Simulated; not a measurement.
## RbBiS2 with hamiltonian.hubbard, scf.max_iter changed

All numbers are calculated (PBEsol, no spin polarisation, no spin-orbit coupling; PAW set soft_2, 420 eV, k-mesh 9×9×9), not measured. These are the settings of the reference run.

Cell:

```cif
data_structure
_symmetry_space_group_name_H-M 'P 1'
_symmetry_Int_Tables_number 1
_cell_length_a 7.9848
_cell_length_b 7.9848
_cell_length_c 7.9848
_cell_angle_alpha 29.905
_cell_angle_beta 29.905
_cell_angle_gamma 29.905
_cell_volume 112.07
loop_
_atom_site_label
_atom_site_type_symbol
_atom_site_fract_x
_atom_site_fract_y
_atom_site_fract_z
_atom_site_occupancy
Rb1 Rb 0.50000 0.50000 0.50000 1
Bi1 Bi 0.00000 0.00000 0.00000 1
S1 S 0.26547 0.26547 0.26547 1
S2 S 0.73453 0.73453 0.73453 1
```

The reference run of this cell is solved again as a single point with these keys changed:

| key | reference run | changed run |
| --- | --- | --- |
| hamiltonian.hubbard | not typed | {sites: [{species: Rb, l: p, u_eff: 20.0}]} |
| scf.max_iter | not typed | 50 |

Q: How does the changed run end?

A: 

| quantity | reference run | changed run |
| --- | --- | --- |
| pressure (GPa) | 0.0 | 2.1 |
| largest force (eV/Å) | 0.00 | 0.32 |
| gap on the mesh (eV) | 1.32 | 1.09 |

The Hamiltonian isn't the same, so energies aren't compared. It took 8 iterations. The change was made on purpose as a fault (an enormous or negative U); the changed values aren't properties of RbBiS2.

Cost: of two timed runs behind this (inputs of 4 atoms), the shorter took 2 s of wall time and the longer 5.3 s, on 8 threads of Arm Neoverse V2. Among them: PBEsol cell relaxation, 5.3 s. Launch command: `dft run input.yaml --threads 8 --pin off --max-ram 14336MiB --backend cpu --events-out ev --progress --plain --runs-dir out`. The hosts were shared, so the times are rough. The program was a development build.
